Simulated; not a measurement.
All numbers below come from DFT PBE, scalar-relativistic, plane waves, PAW. All cells share a 420 eV cutoff and Γ-centred k meshes spaced at most about 0.3 Å⁻¹ (about 0.25 or finer for metals, 2π included). No spin polarisation in the final relaxations.

All energies are static (0 K, no zero-point motion). All come from trial cells, and lower structures may exist.

Task: These unrelaxed guesses for Zn2CdSe3 are each relaxed within their symmetry. Order them by the energy at which they end, lowest first.
A.

```
CELL_PARAMETERS angstrom
2.83275 -5.09808 0.00000
2.83275 5.09808 0.00000
0.00000 0.00000 4.67548
ATOMIC_POSITIONS crystal
Zn 0.50000 0.00000 0.50000
Zn 0.00000 0.50000 0.50000
Cd 0.00000 0.00000 0.00000
Se 0.67796 0.32204 0.00000
Se 0.32204 0.67796 0.00000
Se 0.50000 0.50000 0.50000
```

B.

```
CELL_PARAMETERS angstrom
6.60937 0.00000 0.00000
-3.30469 5.72389 0.00000
0.00000 0.00000 3.46774
ATOMIC_POSITIONS crystal
Zn 0.66667 0.33333 0.50000
Zn 0.33333 0.66667 0.50000
Cd 0.00000 0.00000 0.50000
Se 0.00000 0.50000 0.00000
Se 0.50000 0.50000 0.00000
Se 0.50000 0.00000 0.00000
```

C.

```
CELL_PARAMETERS angstrom
-2.85185 2.85185 4.44229
2.85185 -2.85185 4.44229
2.85185 2.85185 -4.44229
ATOMIC_POSITIONS crystal
Zn 0.50000 0.00000 0.50000
Zn 0.00000 0.50000 0.50000
Cd 0.00000 0.00000 0.00000
Se 0.73954 0.73954 0.00000
Se 0.26046 0.26046 0.00000
Se 0.50000 0.50000 0.00000
```

D.

```
CELL_PARAMETERS angstrom
2.67677 -5.75491 0.00000
2.67677 5.75491 0.00000
0.00000 0.00000 4.20108
ATOMIC_POSITIONS crystal
Zn 0.65950 0.34050 0.50000
Zn 0.34050 0.65950 0.50000
Cd 0.00000 0.00000 0.00000
Se 0.50000 0.50000 0.00000
Se 0.85690 0.14310 0.50000
Se 0.14310 0.85690 0.50000
```

Result: D (ends in Cmmm, 0 meV/atom), A (ends in Cmmm, 0.33 eV/atom), B (ends in P6/mmm, 0.43 eV/atom), C (ends in I4/mmm, 0.69 eV/atom).

A magnetic state wasn't ruled out in cells without spin, among them I4/mmm. Cells relaxed within their symmetry can be saddle points. Some structure types and database cells were kept out of the candidates from the start, so a known form may be missing.

Timing: 4 of the runs behind this (PBE cell relaxation; inputs of 6 atoms) took 2.4 to 6.4 min of wall time each, on one thread of Arm Neoverse V1. Launch command: `dft run input.yaml --threads 1 --pin off --max-ram 2560MiB --backend cpu --events-out ev --progress --plain --runs-dir out`. The hosts were shared with other jobs. The program was a development build.
